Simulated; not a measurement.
The elements of this relaxed trial crystal are hidden behind letters.

```
lattice vectors (Å)
   4.3027    0.0000    0.0000
  -2.1514    3.7263    0.0000
   0.0000    0.0000   11.0857
fractional positions
X 0.3333 0.6667 0.8216
X 0.3333 0.6667 0.3939
X 0.6667 0.3333 0.1784
X 0.6667 0.3333 0.6061
Z 0.0000 0.0000 0.0000
```

The calculation used DFT PBE, scalar-relativistic, plane waves, PAW. The final run on the 5-atom cell used 420 eV, a Γ-centred 12×12×4 mesh, 0.10 eV smearing and no spin polarisation.

| Item | Value |
| --- | --- |
| Space group | P-3m1 (No. 164) |
| Conventional cell | a = 4.303 Å, c = 11.086 Å |
| Volume per atom | 35.55 Å³ |
| Density | 8.83 g/cm³ |
| Formation energy | −0.05 eV/atom |
| Gap on the 12×12×4 mesh of the 5-atom cell | 0 eV (a metal) |

Energies are uncorrected and count from the elements' standard states at the same level.

Question: X is a p-block element of period 6 and Z is a p-block element of period 5. Which elements are they?

Answer: X = Tl, Z = Te, so the formula is Tl4Te. Density times volume gives a mean mass of 8.83 × 35.55/1.6605 = 189.0 u per atom, and this set has 189.0 u. Tl on its first site has 3 Te at 3.18 Å and 3 Tl at 3.45 Å; Tl on its second site has 6 Tl at 3.42–3.45 Å; Te is surrounded by 6 Tl at 3.18 Å. Other sets within the hints have nearly the same mass, so mass alone doesn't settle it; this one was computed.

Spin–orbit coupling, which can matter for Te and Tl, is left out. A structure relaxed within its symmetry needn't be a true minimum. Another cell of the same search, in R-3m, lies 71 meV/atom lower, so this cell isn't the stable form at this level.

Timing: 3 of the runs behind this (PBE cell relaxation; inputs of 5 atoms) took 29 s to 5.3 min of wall time each, on one thread of Arm Neoverse V1. Launch command: `dft run input.yaml --threads 1 --pin off --max-ram 2560MiB --backend cpu --events-out ev --progress --plain --runs-dir out`. The hosts were shared, and the program was a development build.
